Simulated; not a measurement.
Method: DFT PBE, scalar-relativistic, plane waves, PAW. Settings: cutoff 420 eV, Γ-centred meshes spaced at most about 0.3 Å⁻¹, and about 0.25 Å⁻¹ or finer for metals (2π included), Gaussian smearing. No spin polarisation.

All energies are static (0 K, no zero-point motion).

**Question.** Which of these relaxed structures of Mg6ZrN is the lowest in energy?
A.

Space group I4/mmm (No. 139). a = 3.185 Å, b = 3.185 Å, c = 31.751 Å, α = 90.00°, β = 90.00°, γ = 90.00°
```json
{"atom": "Mg", "site": "4e", "symmetry": "4mm", "x": "0.0000", "y": "0.0000", "z": "0.1427"}
{"atom": "Mg", "site": "4e", "symmetry": "4mm", "x": "0.5000", "y": "0.5000", "z": "0.2139"}
{"atom": "Mg", "site": "4e", "symmetry": "4mm", "x": "0.5000", "y": "0.5000", "z": "0.0727"}
{"atom": "Zr", "site": "2a", "symmetry": "4/mmm", "x": "0.0000", "y": "0.0000", "z": "0.0000"}
{"atom": "N", "site": "2b", "symmetry": "4/mmm", "x": "0.5000", "y": "0.5000", "z": "0.0000"}
```

B.

Space group P4/nmm:1 (No. 129). a = 3.234 Å, b = 3.234 Å, c = 30.979 Å, α = 90.00°, β = 90.00°, γ = 90.00°
| atom | site | symmetry | x | y | z |
| --- | --- | --- | --- | --- | --- |
| Mg | 2c | 4mm | 0.5000 | 0.0000 | 0.6076 |
| Mg | 2c | 4mm | 0.0000 | 0.5000 | 0.5358 |
| Mg | 2c | 4mm | 0.0000 | 0.5000 | 0.8217 |
| Mg | 2c | 4mm | 0.5000 | 0.0000 | 0.7509 |
| Mg | 2c | 4mm | 0.0000 | 0.5000 | 0.6794 |
| Mg | 2c | 4mm | 0.0000 | 0.5000 | 0.1096 |
| Zr | 2c | 4mm | 0.0000 | 0.5000 | 0.9645 |
| N | 2c | 4mm | 0.0000 | 0.5000 | 0.0368 |

C.

Space group P3m1 (No. 156). a = 3.221 Å, b = 3.221 Å, c = 18.008 Å, α = 90.00°, β = 90.00°, γ = 120.00°
```
atom  site  symmetry       x       y       z
  Mg    1b       3m. 0.3333  0.6667  0.1388
  Mg    1a       3m. 0.0000  0.0000  0.2861
  Mg    1c       3m. 0.6667  0.3333  0.8567
  Mg    1b       3m. 0.3333  0.6667  0.4281
  Mg    1a       3m. 0.0000  0.0000  0.5692
  Mg    1b       3m. 0.3333  0.6667  0.7115
  Zr    1a       3m. 0.0000  0.0000  0.0023
   N    1c       3m. 0.6667  0.3333  0.0723
```

**Answer.** B. The next of these, A, lies 58 meV/atom higher. Counting Mg or Zr atoms around N (for each partner element, those within 1.25 times its shortest distance or 1.15 times the sum of covalent radii, where it is the nearest in units of that sum or under 1.3; a plus sign parts groups by distance over the sum of covalent radii): B has N 5+1; A has N 4+2; C has N 3+3. All come from invented guesses.

A magnetic state wasn't ruled out in cells without spin, among them I4/mmm, P3m1. Cells relaxed within their symmetry can be saddle points. Some candidate types were left out of the draw beforehand, so a known form may be missing.
